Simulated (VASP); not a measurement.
# Bi (Im-3m) in VASP: single point with PBE

Aim: the single point of Bi with PBE.

All numbers are computed with VASP 6.6.1; they aren't measurements. Logs are shortened: lines on timing, memory, paths and dates and some standing lists are left out, and cuts for length are marked.

**1. The crystal as given**

The structure is cubic, space group Im-3m (No. 229). The conventional cell has a = 3.986 Å, b = 3.986 Å, c = 3.986 Å, α = 90.00°, β = 90.00°, γ = 90.00°. Bi (site symmetry m-3m) is surrounded by 8 Bi at 3.45 Å.

This isn't the form of Bi at room conditions, which is rhombohedral.

**2. Single point, PBE**

Contents of INCAR:

```
ALGO = Fast
EDIFF = 1E-7
ENCUT = 520
GGA = PE
ISIF = 2
ISMEAR = -1
LASPH = T
LCHARG = T
LELF = T
LREAL = F
LVHAR = T
LWAVE = F
NBANDS = 14
NELM = 100
PREC = Accurate
SIGMA = 0.08
```

Contents of KPOINTS:

```
k-points
0
Gamma
  13 13 13
```

Contents of POSCAR:

```
Bi
1.0
   -1.9929516146      1.9929516146      1.9929516146
    1.9929516146     -1.9929516146      1.9929516146
    1.9929516146      1.9929516146     -1.9929516146
Bi
1
Direct
    0.0000000000      0.0000000000      0.0000000000
```

Potentials or basis: VASP PAW PBE potentials, release 64 (Bi_d).

The run is started by

```
> cat potpaw_PBE.64/Bi_d/POTCAR > POTCAR
> mpirun -np 1 vasp_std > vasp.out
```

OUTCAR:

```text
EDIFF = 1E-7
   ENCUT = 520
   GGA = PE
   ISIF = 2
   ISMEAR = -1
   LASPH = T
   LREAL = F
   NELM = 100
   PREC = Accurate

 ion  position               nearest neighbor table
   1  0.000  0.000  0.000-

  LATTYP: Found a body centered cubic cell.
 ALAT       =     3.9859032292

  Lattice vectors:

 A1 = (  -1.9929516146,   1.9929516146,   1.9929516146)
 A2 = (   1.9929516146,  -1.9929516146,   1.9929516146)
 A3 = (   1.9929516146,   1.9929516146,  -1.9929516146)

Analysis of symmetry for initial positions (statically):
=====================================================================
 Subroutine PRICEL returns:
 Original cell was already a primitive cell.

 Routine SETGRP: Setting up the symmetry group for a
 body centered cubic supercell.

 Subroutine GETGRP returns: Found 48 space group operations
 (whereof 48 operations were pure point group operations)
 out of a pool of 48 trial point group operations.

The static configuration has the point symmetry O_h .

Analysis of symmetry for dynamics (positions and initial velocities):
=====================================================================
 Subroutine PRICEL returns:
 Original cell was already a primitive cell.

 Routine SETGRP: Setting up the symmetry group for a
 body centered cubic supercell.

 Subroutine GETGRP returns: Found 48 space group operations
 (whereof 48 operations were pure point group operations)
 out of a pool of 48 trial point group operations.

The dynamic configuration has the point symmetry O_h .

 Subroutine INISYM returns: Found 48 space group operations
 (whereof 48 operations are pure point group operations),
 and found     1 'primitive' translations

----------------------------------------------------------------------------------------

                                     Primitive cell

  volume of cell :      31.6629

  direct lattice vectors                    reciprocal lattice vectors
    -1.992951615  1.992951615  1.992951615     0.000000000  0.250884164  0.250884164
     1.992951615 -1.992951615  1.992951615     0.250884164  0.000000000  0.250884164
     1.992951615  1.992951615 -1.992951615     0.250884164  0.250884164  0.000000000

  length of vectors
     3.451893454  3.451893454  3.451893454     0.354803788  0.354803788  0.354803788

  position of ions in fractional coordinates (direct lattice)
     0.000000000  0.000000000  0.000000000

  ion indices of the primitive-cell ions
   primitive index   ion index
                 1           1

----------------------------------------------------------------------------------------

 KPOINTS: k-points

Automatic generation of k-mesh.
 Grid dimensions read from file:
 generate k-points for:   13   13   13

 Generating k-lattice:

  Cartesian coordinates                     Fractional coordinates (reciprocal lattice)
     0.000000000  0.019298782  0.019298782     0.076923077  0.000000000  0.000000000
     0.019298782  0.000000000  0.019298782     0.000000000  0.076923077  0.000000000
     0.019298782  0.019298782  0.000000000     0.000000000  0.000000000  0.076923077

  Length of vectors
     0.027292599  0.027292599  0.027292599

  Shift w.r.t. Gamma in fractional coordinates (k-lattice)
     0.000000000  0.000000000  0.000000000

 Subroutine IBZKPT returns following result:
 ===========================================

 Found     84 irreducible k-points:

 Following reciprocal coordinates:
            Coordinates               Weight
  0.000000  0.000000  0.000000      1.000000
  0.076923  0.000000  0.000000     12.000000
  0.153846  0.000000  0.000000     12.000000
  0.230769  0.000000  0.000000     12.000000
  0.307692  0.000000  0.000000     12.000000
  0.384615  0.000000  0.000000     12.000000
[... 16 lines left out ...]
  0.153846  0.076923  0.076923     24.000000
  0.230769  0.076923  0.076923     24.000000
 [... further k-points ...]
   k-points           NKPTS =     84   k-points in BZ     NKDIM =     84   number of bands    NBANDS=     14
   number of dos      NEDOS =    301   number of ions     NIONS =      1
   total plane-waves  NPLWV =  21952
   dimension x,y,z NGX =    28 NGY =   28 NGZ =   28
   dimension x,y,z NGXF=    56 NGYF=   56 NGZF=   56
   ions per type =               1
   NGX,Y,Z   is equivalent  to a cutoff of  13.49, 13.49, 13.49 a.u.
   NGXF,Y,Z  is equivalent  to a cutoff of  26.97, 26.97, 26.97 a.u.
 SYSTEM =  unknown system
   PREC   = accura    normal or accurate (medium, high low for compatibility)
   ISTART =      0    job   : 0-new  1-cont  2-samecut
   ICHARG =      2    charge: 1-file 2-atom 10-const
   ISPIN  =      1    spin polarized calculation?
   LNONCOLLINEAR =      F non collinear calculations
   LSORBIT =      F    spin-orbit coupling
   LASPH  =      T    aspherical Exc in radial PAW
   ENCUT  =  520.0 eV  38.22 Ry    6.18 a.u.   6.42  6.42  6.42*2*pi/ulx,y,z
   NELM   =    100;   NELMIN=  2; NELMDL= -5     # of ELM steps
   EDIFF  = 0.1E-06   stopping-criterion for ELM
   LREAL  =      F    real-space projection
   EDIFFG = 0.1E-05   stopping-criterion for IOM
   NSW    =      0    number of steps for IOM
   IBRION =     -1    ionic relax: 0-MD 1-quasi-New 2-CG
   NFREE  =      0    steps in history (QN), initial steepest desc. (CG)
   ISIF   =      2    stress and relaxation
   ISYM   =      2    0-nonsym 1-usesym 2-fastsym
   POTIM  = 0.5000    time-step for ionic-motion
   TEBEG  =    0.0;   TEEND  =   0.0 temperature during run
   PSTRESS=    0.0 pullay stress
   NELECT =      15.0000    total number of electrons
   NUPDOWN=      -1.0000    fix difference up-down
   EMIN   =  10.00;   EMAX   =-10.00  energy-range for DOS
   EFERMI =   0.00;   METHOD = LEGACY
   ISMEAR =    -1;   SIGMA  =   0.08  broadening in eV -4-tet -1-fermi 0-gaus
   EFERMI_NEDOS =   21; number of points for ismear=-14 and -15
   IALGO  =     68    algorithm
   IMIX   =      4    mixing-type and parameters
     AMIX     =   0.40;   BMIX     =  1.00
     AMIX_MAG =   1.60;   BMIX_MAG =  1.00
  volume/ion in A,a.u.               =      31.66       213.67
  Fermi-wavevector in a.u.,A,eV,Ry     =   1.276209  2.411685 22.159940  1.628710
  Thomas-Fermi vector in A             =   2.408878
   LORBIT       =      0    0 simple, 1 ext, 2 COOP (PROOUT), +10 PAW based schemes
   GGA     = PE    functional components
   LHFCALC =     F    Hartree Fock is set to
   AEXX    =    0.0000 exact exchange contribution
   IVDW    =     0    specifies the selected vdW correction
   LEPSILON=     F    determine dielectric tensor
   LRPA    =     F    only Hartree local field effects (RPA)
 non-spin polarized calculation
 RMM-DIIS sequential band-by-band and
  energy-cutoff  :      520.00
  volume of cell :       31.66
 maximum number of plane-waves:       887
 NGX is ok and might be reduce to    28
   NGX = 13   NGY = 13   NGZ = 13

 number of electron      14.9999999 magnetization

 Free energy of the ion-electron system (eV)
  ---------------------------------------------------
  ext. energy  EPLUGINS =         0.00000000
  ---------------------------------------------------
  free energy    TOTEN  =        -3.76597897 eV

  energy without entropy =       -3.75235535  energy(sigma->0) =       -3.75916716

 E-fermi :   7.6729     XC(G=0): -10.2096

 val. band max:        7.5159861011   @ k =  -0.4615  -0.4615   0.3077
 cond. band min:       7.6941914764   @ k =  -0.3077   0.3846   0.1538
 fundamental gap:      0.1782053753
 Fermi energy:         7.6728533423

 k-point     1 :       0.0000    0.0000    0.0000
  band No.  band energies     occupation
      1     -15.3191      2.00000
      2     -15.3191      2.00000
      3     -15.3191      2.00000
      4     -15.1978      2.00000
      5     -15.1978      2.00000
      6      -5.6975      2.00000
      7      12.7001      0.00000
      8      12.7001      0.00000
      9      12.7001      0.00000
     10      16.6124      0.00000
     11      18.1746      0.00000
     12      18.1746      0.00000
     13      18.1746      0.00000
     14      19.2752      0.00000

 k-point     2 :       0.0769    0.0000    0.0000
  band No.  band energies     occupation
      1     -15.3212      2.00000
      2     -15.3153      2.00000
      3     -15.3079      2.00000
      4     -15.2003      2.00000
      5     -15.1982      2.00000
      6      -5.5920      2.00000
      7      11.5928      0.00000
      8      12.3786      0.00000
      9      12.6072      0.00000
     10      16.9507      0.00000
     11      17.5841      0.00000
     12      17.6778      0.00000
     13      17.9990      0.00000
     14      19.7376      0.00000

 k-point     3 :       0.1538    0.0000    0.0000
  band No.  band energies     occupation
      1     -15.3271      2.00000
      2     -15.3057      2.00000
      3     -15.2767      2.00000
      4     -15.2065      2.00000
      5     -15.1993      2.00000
      6      -5.2787      2.00000
      7       9.5536      0.00000
      8      11.6366      0.00000
      9      12.3434      0.00000
     10      15.8365      0.00000
     11      16.8166      0.00000
     12      17.8758      0.00000
     13      18.8263      0.00000
     14      20.8632      0.00000
[... 324 lines left out ...]
 k-point    23 :       0.1538    0.0769    0.0769
  band No.  band energies     occupation
      1     -15.3276      2.00000
      2     -15.3085      2.00000
      3     -15.2154      2.00000
      4     -15.2091      2.00000
      5     -15.2038      2.00000
      6      -4.5767      2.00000
      7       7.0687      1.99895
      8      10.0879      0.00000
      9      10.8207      0.00000
     10      16.5124      0.00000
     11      17.0206      0.00000
     12      18.8813      0.00000
     13      19.1597      0.00000
     14      20.7234      0.00000

 k-point    24 :       0.2308    0.0769    0.0769
  band No.  band energies     occupation
      1     -15.3355      2.00000
      2     -15.2958      2.00000
      3     -15.2127      2.00000
      4     -15.2039      2.00000
      5     -15.1795      2.00000
      6      -3.9315      2.00000
      7       5.4386      2.00000
      8       9.0523      0.00000
      9      10.3345      0.00000
     10      16.0114      0.00000
     11      17.0834      0.00000
     12      19.0838      0.00000
     13      20.1423      0.00000
     14      22.1368      0.00000

 [... further k-points ...]

------------------------ aborting loop because EDIFF is reached ----------------------------------------

  FORCE on cell =-STRESS in cart. coord.  units (eV):
  Direction    XX          YY          ZZ          XY          YZ          ZX
  --------------------------------------------------------------------------------------
  -------------------------------------------------------------------------------------
  Total       -0.0014710     -0.0014710     -0.0014710      0.0000000      0.0000000     -0.0000000
  in kB       -0.0744326     -0.0744326     -0.0744326      0.0000000      0.0000000     -0.0000000
  external PRESSURE =      -0.0744326 kB  Pullay stress =       0.0000000 kB

 VOLUME and BASIS-vectors are now :
 -----------------------------------------------------------------------------
  energy-cutoff  :      520.00
  volume of cell :       31.66
      direct lattice vectors                 reciprocal lattice vectors
    -1.992951615  1.992951615  1.992951615     0.000000000  0.250884164  0.250884164
     1.992951615 -1.992951615  1.992951615     0.250884164  0.000000000  0.250884164
     1.992951615  1.992951615 -1.992951615     0.250884164  0.250884164  0.000000000

 POSITION                                       TOTAL-FORCE (eV/Angst)
 -----------------------------------------------------------------------------------
      0.00000      0.00000      0.00000         0.000000      0.000000      0.000000
 -----------------------------------------------------------------------------------
    total drift:                                0.000000     -0.000000     -0.000000

  FREE ENERGIE OF THE ION-ELECTRON SYSTEM (eV)
  ---------------------------------------------------
  free  energy   TOTEN  =        -3.7659789719 eV

  energy  without entropy=       -3.7523553481  energy(sigma->0) =       -3.75916716
```

Run time: 19 s. Hardware: 1 thread of Intel Xeon 6975P-C (Granite Rapids), shared host; peak memory 0.17 GiB.

What came out:

| Item | Value |
| --- | --- |
| Free energy | -3.7660 eV |
| Pressure | 0.0 GPa |
| Band gap on the k mesh | none (metal or under the smearing width) |

Levels at points of the mesh, in eV from the Fermi level:
```tsv
k point	band 4	band 5	band 6	band 7	band 8	band 9	band 10	band 11
(0.00, 0.00, 0.00)	-22.87	-22.87	-13.37	5.03	5.03	5.03	8.94	10.50
```

Caveat: spin-orbit coupling is left out, which moves the levels of the heavy elements.
